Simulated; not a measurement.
**Calculated quadrupolar parameters for Ti4AlN3 under strain**

The cell is a structure deposited in the COD, relaxed with PBE at fixed cell and then changed (z compressed by 1 %, ions relaxed).

```yaml
crystal:
  lattice:
    - [2.99100, 0.00000, 0.00000]
    - [-1.49550, 2.59028, 0.00000]
    - [0.00000, 0.00000, 23.16204]
  atoms:
    - { symbol: Ti, position: [0.00000, 0.00000, 0.15480] }
    - { symbol: Ti, position: [0.00000, 0.00000, 0.65480] }
    - { symbol: Ti, position: [0.00000, 0.00000, 0.34520] }
    - { symbol: Ti, position: [0.00000, 0.00000, 0.84520] }
    - { symbol: Ti, position: [0.33333, 0.66667, 0.05402] }
    - { symbol: Ti, position: [0.66667, 0.33333, 0.55402] }
    - { symbol: Ti, position: [0.33333, 0.66667, 0.44598] }
    - { symbol: Ti, position: [0.66667, 0.33333, 0.94598] }
    - { symbol: Al, position: [0.33333, 0.66667, 0.25000] }
    - { symbol: Al, position: [0.66667, 0.33333, 0.75000] }
    - { symbol: N, position: [0.00000, 0.00000, 0.00000] }
    - { symbol: N, position: [0.00000, 0.00000, 0.50000] }
    - { symbol: N, position: [0.66667, 0.33333, 0.10594] }
    - { symbol: N, position: [0.33333, 0.66667, 0.60594] }
    - { symbol: N, position: [0.66667, 0.33333, 0.39406] }
    - { symbol: N, position: [0.33333, 0.66667, 0.89406] }
```

Atom numbers follow the list; atoms alike are taken as one site, whose name carries the number of the first.

Level of theory: DFT, PBE, plane waves and PAW, scalar-relativistic, 420 eV cutoff, Γ-centred 14×14×2 k-points, Fermi–Dirac smearing 0.05 eV.

C_Q = eQV_zz/h, which is 24.18 MHz for Q = 1 b and V_zz = 10²¹ V/m²; η = (V_xx − V_yy)/V_zz. Directions are in the Cartesian axes of the cell vectors above, for the atom listed; none is given where the gradient is under 0.02 or η is above 0.95.

(1) Give the quadrupolar parameters of the distinct sites.

## Answers

(1) 

| site | first atom | first shell | V_zz (10²¹ V/m²) | η | direction of V_zz (x, y, z) |
| --- | --- | --- | --- | --- | --- |
| Ti1 | 1 | 3 N at 2.06 Å | 1.37 | 0.00 | 0.00 0.00 1.00 |
| Ti5 | 5 | 6 N at 2.10–2.13 Å | -0.44 | 0.00 | 0.00 0.00 1.00 |
| Al | 9 | 6 Ti at 2.80 Å | -4.38 | 0.00 | 0.00 0.00 1.00 |
| N11 | 11 | 6 Ti at 2.13 Å | -0.39 | 0.00 | 0.00 0.00 1.00 |
| N13 | 13 | 6 Ti at 2.06–2.10 Å | 0.083 | 0.00 | 0.00 0.00 1.00 |

An axis of threefold or higher order runs through Ti1, Ti5, Al, N11 and N13, so V_zz lies along it and η is zero.

With no gap above 0.1 eV, as in a metal, the gradients converge slowly in k; expect changes of a tenth or more on a denser mesh.

The relaxation (3 steps) took 33 s of wall time (2.1 min of CPU time) and 1.1 GiB at its peak, on 4 threads of Intel Xeon Platinum 8259CL CPU @ 2.50GHz (Skylake/Cascade Lake) (x86_64; 16 cores open to the job, memory cap 8.0 GiB, no GPU), a shared host with a load of 0.4 a core.
